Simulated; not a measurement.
Method: DFT PBE, scalar-relativistic, plane waves, PAW. Settings: cutoff 420 eV, Γ-centred meshes spaced at most about 0.3 Å⁻¹, and about 0.25 Å⁻¹ or finer for metals (2π included), Gaussian smearing. Spin is collinear in cells that carry moments; the others ran without spin or lost their moments.

All energies are static (0 K, no zero-point motion).

Question: Order these relaxed structures of Mg₃NiS₄ by energy, lowest first, with the energy over the lowest of them.
A.
(parallel moments up to 1.3 μB)
```
Mg Ni S
1.0
     5.58106    0.00000    0.00000
     0.00000    5.58106    0.00000
     0.00000    0.00000    5.58106
Mg Ni S
3 1 4
Direct
  0.50000 0.00000 0.00000
  0.00000 0.00000 0.50000
  0.00000 0.50000 0.00000
  0.50000 0.50000 0.50000
  0.73827 0.26173 0.73827
  0.73827 0.73827 0.26173
  0.26173 0.26173 0.26173
  0.26173 0.73827 0.73827
```

B.
(no moments)
```
Mg Ni S
1.0
     3.63701    0.00000    0.00000
     0.00000    3.63701    0.00000
     0.00000    0.00000   10.11530
Mg Ni S
3 1 4
Direct
  0.00000 0.00000 0.75805
  0.00000 0.00000 0.24195
  0.50000 0.50000 0.50000
  0.50000 0.50000 0.00000
  0.00000 0.00000 0.00000
  0.50000 0.50000 0.23361
  0.00000 0.00000 0.50000
  0.50000 0.50000 0.76639
```

Answer: B (0 meV/atom), A (38 meV/atom). Forms: B P4/mmm; A P-43m. Counting S atoms around Mg and Ni (those within 1.25 times the shortest such distance or 1.15 times the sum of covalent radii): B has Mg 6, Ni 6; A has Mg 4, Ni 4. Both come from invented guesses.

No Hubbard U is applied to the 3d shell of Ni. The magnetic state reached may not be the lowest. Cells relaxed within their symmetry can be saddle points. Some candidate types were left out of the draw beforehand, so a known form may be missing.
